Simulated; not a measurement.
Computed with an electronic-structure code, DFT PBE, scalar-relativistic, plane waves, PAW. The final run on the 8-atom cell used 420 eV, a Γ-centred 14×14×4 mesh, 0.10 eV smearing and collinear spin.

Formation energies are uncorrected and count from the elements' standard states at the same level.

Question: Give a relaxed trial structure of a tetragonal metal that holds Co and 2 more elements, with a formation energy near −0.44 eV/atom, about 11 Å³ per atom and a net moment near 0.1 μB per atom, in a cell of 8 atoms.

Answer: Co3Si4Ru, space group P4/mmm (No. 123). Co on a site of symmetry 4mm has 8 Si at 2.42–2.43 Å, 1 Co at 2.68 Å, 1 Ru at 2.82 Å and 4 Co at 2.86 Å; around Co on a site of symmetry 4/mmm lie 8 Si at 2.43 Å, 2 Co at 2.68 Å and 4 Co at 2.86 Å; Si on its first site has 4 Co at 2.42 Å, 4 Ru at 2.52 Å, 1 Si at 2.66 Å and 5 Si at 2.86–3.00 Å; Ru is surrounded by 8 Si at 2.52 Å, 2 Co at 2.82 Å and 4 Ru at 2.86 Å; 1 more site not described.

```
CELL_PARAMETERS angstrom
2.86357 0.00000 0.00000
0.00000 2.86357 0.00000
0.00000 0.00000 11.00033
ATOMIC_POSITIONS crystal
Co 0.00000 0.00000 0.74377
Co 0.00000 0.00000 0.25623
Co 0.00000 0.00000 0.50000
Si 0.50000 0.50000 0.86378
Si 0.50000 0.50000 0.13622
Si 0.50000 0.50000 0.37825
Si 0.50000 0.50000 0.62175
Ru 0.00000 0.00000 0.00000
```

The volume per atom is 11.28 Å³ and the density is 7.18 g/cm³. The energy over the elements is −0.44 eV/atom, the gap on the 14×14×4 mesh of the 8-atom cell is 0 eV (a metal) and the net moment per atom is 0.14 μB. The moment by site is Co -0.3 (×2), -0.5 μB.

It was reached by relaxing an invented guess, and it needn't be the stable form of this composition. Other answers may fit too; this one was computed.

Another magnetic order may lie lower. A structure relaxed within its symmetry needn't be a true minimum. Site moments count only spheres around the atoms; the net moment includes the space between them.

Wall-clock times with 8 atoms in the input, where recorded: PBE single point, 36 s; PBE cell relaxation (2 runs), 4.2 to 7.2 min each. They ran on one thread of Arm Neoverse V2. Launch command: `dft run input.yaml --threads 1 --pin off --max-ram 2560MiB --backend cpu --events-out ev --progress --plain --runs-dir out`. This isn't a like-for-like benchmark. The hosts were shared, and the program was a development build.
